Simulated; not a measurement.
The calculation used DFT PBE, scalar-relativistic, plane waves, PAW. Several structures of Mg4CdS3 from a search were relaxed, and the powder pattern of one of them was computed from 10° to 70° in 2θ (λ = 1.5406 Å).

Cu Kα1 powder pattern (kinematic, no thermal factors).
2θ (°) (relative intensity): 13.88 (37), 16.02 (19), 22.77 (9), 24.14 (7), 26.72 (13), 27.95 (22), 27.97 (22), 29.10 (19), 32.35 (55), 33.42 (100), 35.42 (8), 36.32 (16), 37.27 (10), 39.93 (4), 40.77 (4), 42.44 (2), 42.50 (7), 43.33 (3), 46.52 (18), 47.20 (71), 49.41 (1), 49.42 (3), 49.43 (16), 49.47 (4), 49.51 (2), 51.60 (3), 52.30 (2), 53.08 (2), 54.41 (2), 55.06 (3), 55.08 (2), 55.72 (3), 55.81 (6), 57.08 (3), 57.75 (5), 57.80 (18), 59.66 (2), 60.33 (16), 60.97 (3), 62.28 (3), 63.55 (2), 65.31 (4), 65.35 (2), 65.44 (3), 67.19 (3), 67.73 (5), 69.56 (2)

**Question.** Which structure gives it?
A.

```cif
data_structure
_symmetry_space_group_name_H-M 'Cmmm'
_symmetry_Int_Tables_number 65
_cell_length_a 7.8030
_cell_length_b 11.0591
_cell_length_c 3.6845
_cell_angle_alpha 90.000
_cell_angle_beta 90.000
_cell_angle_gamma 90.000
_cell_volume 317.95
loop_
_atom_site_label
_atom_site_type_symbol
_atom_site_symmetry_multiplicity
_atom_site_Wyckoff_symbol
_atom_site_fract_x
_atom_site_fract_y
_atom_site_fract_z
_atom_site_occupancy
Mg1 Mg 4 i 0.50000 0.23790 0.00000 1
Mg2 Mg 4 h 0.27021 0.00000 0.50000 1
Cd1 Cd 2 a 0.00000 0.00000 0.00000 1
S1 S 2 b 0.50000 0.00000 0.00000 1
S2 S 4 f 0.25000 0.75000 0.50000 1
```

B.

```cif
data_structure
_symmetry_space_group_name_H-M 'Pmm2'
_symmetry_Int_Tables_number 25
_cell_length_a 3.6070
_cell_length_b 3.6099
_cell_length_c 14.2060
_cell_angle_alpha 90.000
_cell_angle_beta 90.000
_cell_angle_gamma 90.000
_cell_volume 184.97
loop_
_atom_site_label
_atom_site_type_symbol
_atom_site_symmetry_multiplicity
_atom_site_Wyckoff_symbol
_atom_site_fract_x
_atom_site_fract_y
_atom_site_fract_z
_atom_site_occupancy
Mg1 Mg 1 a 0.00000 0.00000 0.66905 1
Mg2 Mg 1 c 0.50000 0.00000 0.15545 1
Mg3 Mg 1 d 0.50000 0.50000 0.82427 1
Mg4 Mg 1 b 0.00000 0.50000 0.31730 1
Cd1 Cd 1 a 0.00000 0.00000 0.91341 1
S1 S 1 c 0.50000 0.00000 0.33777 1
S2 S 1 d 0.50000 0.50000 0.64548 1
S3 S 1 b 0.00000 0.50000 0.13727 1
```

C.

```cif
data_structure
_symmetry_space_group_name_H-M 'P-3m1'
_symmetry_Int_Tables_number 164
_cell_length_a 3.6292
_cell_length_b 3.6292
_cell_length_c 13.9112
_cell_angle_alpha 90.000
_cell_angle_beta 90.000
_cell_angle_gamma 120.000
_cell_volume 158.68
loop_
_atom_site_label
_atom_site_type_symbol
_atom_site_symmetry_multiplicity
_atom_site_Wyckoff_symbol
_atom_site_fract_x
_atom_site_fract_y
_atom_site_fract_z
_atom_site_occupancy
Mg1 Mg 2 d 0.33333 0.66667 0.60912 1
Mg2 Mg 2 d 0.66667 0.33333 0.16653 1
Cd1 Cd 1 a 0.00000 0.00000 0.00000 1
S1 S 2 d 0.66667 0.33333 0.72131 1
S2 S 1 b 0.00000 0.00000 0.50000 1
```

**Answer.** A. Its strongest line, at 2θ = 33.42°, has d = λ/(2 sin θ) = 2.679 Å and is the (2 0 1) reflection of the conventional Cmmm cell with a = 7.803 Å, b = 11.059 Å, c = 3.684 Å. The others have their strongest lines at 31.2° (P-3m1); 35.7° (Pmm2). In energy it lies 165 meV/atom above the lowest of those shown.

These are computed cells and needn't be stable.

Run times: 3 of the runs behind this (PBE cell relaxation; inputs of 8 atoms) took 2.1 to 16 min of wall time each, on one thread of Arm Neoverse V2. Launch command: `dft run input.yaml --threads 1 --pin off --max-ram 2560MiB --backend cpu --events-out ev --progress --plain --runs-dir out`. The hosts were shared with other jobs. The program was a development build.
